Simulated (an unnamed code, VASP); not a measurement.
# Fe in VASP and in the unnamed code

File INCAR:

```
SYSTEM = Fe
PREC     = Accurate       ! precision mode
ENCUT    = 520            ! plane-wave cutoff, eV
EDIFF    = 1E-6           ! SCF threshold, eV
ISMEAR   = -1             ! smearing method
SIGMA    = 0.1            ! smearing width, eV
LREAL    = .FALSE.        ! projectors in reciprocal space
LASPH    = .TRUE.         ! aspherical terms in the spheres
NELM     = 60             ! most SCF steps
ALGO     = Normal         ! electronic algorithm
ISIF     = 2              ! what is computed and relaxed
LWAVE    = .FALSE.        ! write WAVECAR
LCHARG   = .FALSE.        ! write CHGCAR
NBANDS   = 15             ! bands
```

The input KPOINTS:

```
regular mesh
0
G
  13 13 13
  0 0 0
```

The input POSCAR:

```
Fe
1.0
    0.0000000000      2.3129021275      2.3129021275
    2.3129021275      0.0000000000      2.3129021275
    2.3129021275      2.3129021275      0.0000000000
Fe
2
Direct
    0.1250000000      0.1250000000      0.1250000000
    0.8750000000      0.8750000000      0.8750000000
```

Input for the unnamed code:

```yaml
crystal:
  lattice:
    - [0.0, 2.3129021275, 2.3129021275]
    - [2.3129021275, 0.0, 2.3129021275]
    - [2.3129021275, 2.3129021275, 0.0]
  atoms:
    - { symbol: Fe, position: [0.125, 0.125, 0.125] }
    - { symbol: Fe, position: [0.875, 0.875, 0.875] }
hamiltonian:
  xc: lda
  pseudopotentials:
    kind: paw
    paw:
      Fe: "pseudopotentials/Fe.paw"
basis:
  ecutwfc: 420
  fft_grid_basis: typed
kpoints:
  mp_grid: { grid: [13, 13, 13], shift: [0, 0, 0] }
magnetization:
  spin_polarized: false
scf:
  occupations: { method: fermi_dirac, width: 0.1 }
  lower_state_search: "off"
output:
  stress: true
```

Alike in both runs: task single point; functional LDA; k mesh 13 × 13 × 13; occupations fermi-dirac, width 0.1 eV; no spin polarisation.

|  | VASP | unnamed code |
| --- | --- | --- |
| version | VASP 6.6.1 | unnamed code |
| potentials or method | VASP PAW LDA potentials, release 64 (Fe) | plane waves (420 eV) with PAW, scalar-relativistic |
| plane-wave cutoff (eV) | 520 | 420 |
| valence electrons in the cell | 16 | 32 |

```tsv
	VASP	unnamed code	unnamed code less VASP
pressure (GPa)	15.3	18.9	+3.60
```

The two sets of potentials don't hold the same shells in valence. The unnamed code warned: «pseudo_functional_mismatch».

Caveats: so large a pressure means that the cell lies far from this level's equilibrium, or that cutoff or potentials fall short (VASP); the run has no spin polarisation. Spin polarisation is off, so any magnetic state and its effect on volume and gap are missing.

Run times:

|  | VASP | unnamed code |
| --- | --- | --- |
| wall time | not given | 1.3 s |
| run on | 1 core | 2 threads |
| processor | Intel Xeon 6975P-C (Granite Rapids) | Arm Neoverse V1 |
| launch command | `mpirun -np 1 vasp_std > vasp.out` | not recorded |

Each run was timed once on a host shared with other jobs, which can slow it. A time includes anything else that the run computed. The unnamed code was a development build. These times show the scale of the cost.
